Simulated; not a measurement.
# CaTiO3 (perovskite): equation of state and elastic constants

The task here is to estimate one member of a computed series from the others.

Computed with an electronic-structure code (DFT PBE, scalar-relativistic, plane waves, PAW, unless a step's input says otherwise).

2 further runs of the same task are left out: 2 that didn't finish. Runs told in other sessions of the task aren't counted.

## The structure to begin with

Symmetry: Pm-3m, No. 221, cubic system. The conventional cell has a = 3.882 Å, b = 3.882 Å, c = 3.882 Å, α = 90.00°, β = 90.00°, γ = 90.00°. Around Ca (site symmetry m-3m) lie 12 O at 2.75 Å. Ti (site symmetry m-3m) is surrounded by 6 O at 1.94 Å. Around O (site symmetry 4/mmm) lie 2 Ti at 1.94 Å and 4 Ca at 2.75 Å.

As a file:

```
CELL_PARAMETERS angstrom
3.88203 0.00000 0.00000
0.00000 3.88203 0.00000
0.00000 0.00000 3.88203
ATOMIC_POSITIONS crystal
Ca 0.00000 0.00000 0.00000
Ti 0.50000 0.50000 0.50000
O 0.00000 0.50000 0.50000
O 0.50000 0.50000 0.00000
O 0.50000 0.00000 0.50000
```

An earlier run at PBE left this cell at 11.701 Å³/atom and 0.02 GPa (8×8×8 mesh).

Volume factors to run: 0.980, 1.020, 0.960, 1.040, 1.070, 1.100, 0.945.

Set-up of the first run:

File input.yaml:

```yaml
crystal:
  lattice:
    - [3.8559744263, 0.0, 0.0]
    - [0.0, 3.8559744263, 0.0]
    - [0.0, 0.0, 3.8559744263]
  atoms:
    - { symbol: Ca, position: [0.0, 0.0, 0.0] }
    - { symbol: Ti, position: [0.5, 0.5, 0.5] }
    - { symbol: O, position: [0.0, 0.5, 0.5] }
    - { symbol: O, position: [0.5, 0.5, 0.0] }
    - { symbol: O, position: [0.5, 0.0, 0.5] }
basis:
  ecutwfc: 420
  ecutrho_ratio: 4
kpoints:
  mp_grid: { grid: [8, 8, 8] }
hamiltonian:
  xc: pbe
scf:
  occupations: { method: gaussian, width: 0.05 }
output:
  forces: true
  stress: true
  eigenvalues: true
```

The run is started by

```bash
> dft run input.yaml --threads 4 --pin off --max-ram 7168MiB --backend cpu --events-out ev --progress --plain --runs-dir out
```

Among the steps run: Scaling the volume by 0.980; Volume × 1.020; At 0.960 of the relaxed volume; Scaling the volume by 1.040; Scaling the volume by 1.070; Scaling the volume by 1.100; Scaling the volume by 0.945.

One of the session's tables, all rows but one given; the rest of the session is left out.

It belongs to the step «The fit». 

| volume (Å³/atom) | energy (meV/atom) | pressure (GPa) | gap (eV) |
| --- | --- | --- | --- |
| 11.057 | 21.65 | 11.27 | 1.99 |
| 11.233 | 11.14 | 7.87 | 1.96 |
| 11.467 | 2.70 | 3.74 | 1.93 |
| 11.701 | 0.00 | 0.02 | 1.89 |
| 11.935 | 2.48 | -3.32 | 1.85 |
| 12.169 | 9.54 | -6.33 | 1.82 |
| 12.520 | ? | ? | ? |
| 12.871 | 54.13 | -13.65 | 1.71 |

Q: Estimate the row for volume (Å³/atom) = 12.520 from the others.

Worked estimate for «energy (meV/atom)». A straight line through the neighbours (12.169, 9.54) and (12.871, 54.13) gives 9.54 + (54.13 − 9.54) × (12.520 − 12.169) / (12.871 − 12.169) = 31.83; a parabola fitted to 3 rows on both sides gives 27.45.

**Answer.** energy (meV/atom): 27.86; pressure (GPa): -10.28; gap (eV): 1.76. In «energy (meV/atom)» the line misses by +3.97 and the parabola by -0.41.

Wall-clock times with 5 atoms in the input, where recorded: PBE single point (8 runs), 0.52 to 7.8 s each; PBE elastic-constant run, 6 s. They ran on 4 threads of Intel Xeon 6975P-C (Granite Rapids). Each time covers all that its run computed. The hosts were shared, so the times are rough. The program was a development build.
